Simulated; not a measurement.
**IrSe, a known structure type with other elements, at an estimated volume**

```xyz
4
Lattice="2.7638 2.6300 0.0000 2.7638 -2.6300 0.0000 0.8981 0.0000 -10.2613" Properties=species:S:1:pos:R:3 pbc="T T T"
Ir    4.7480    0.0000   -3.6099
Ir    1.6777    0.0000   -6.6513
Se    4.5775    0.0000   -6.1270
Se    1.8482    0.0000   -4.1343
```

Level: r2SCAN, no spin polarisation; 500 eV; 9×9×4 Γ-centred mesh; fermi-dirac occupations (width 0.1 eV); the program, fixed geometry.

Task: What is the formation energy?

Result: 1.00 eV an atom against the elements' usual phases (free molecules for gases, crystals otherwise, with no correction for O₂ or N₂), so at this geometry it isn't bound against them. Relaxing would lower it.

Task: What does the stress say?

Result: The pressure is -9.7 GPa (compression positive), so with the atoms held at these fractions the cell would first shrink; the forces are large, so a full relaxation may end otherwise. The principal stresses -10.9, -10.8, -7.2 GPa differ, so its shape would change too.

Task: Metal or insulator?

Result: It is a metal, with about 4.2 states/eV a cell as the mean within 0.25 eV of the Fermi level, mostly Ir d (63 %) and Se p (23 %).

Task: Which atom feels the largest force, and which way?

Result: The largest is on Ir2 (and as large on other atoms): 2.79 eV/Å, components (-0.32, 0.00, 2.77). It makes 11° with the line to a nearest neighbour, Se4 at 2.52 Å, pointing towards it.

Task: Describe some of the short contacts.

Result: Ir–Se at 2.52 Å: least valence density 0.57 e/Å³ and ELF 0.49 there. These are pseudo-fields; inside the PAW spheres they differ from the all-electron ones.

Origin: a known structure type with other elements, at an estimated volume, so it need not be a known compound. Caveats: the exchange-correlation potential is rough where the density is thin; many states at the Fermi level without spin polarisation, so a magnetic state may lie lower; atoms or cell far from equilibrium.

Timing: the run behind this (4 atoms in its input) took 2.4 min of wall time on one thread (processor not recorded). The program was a development build.
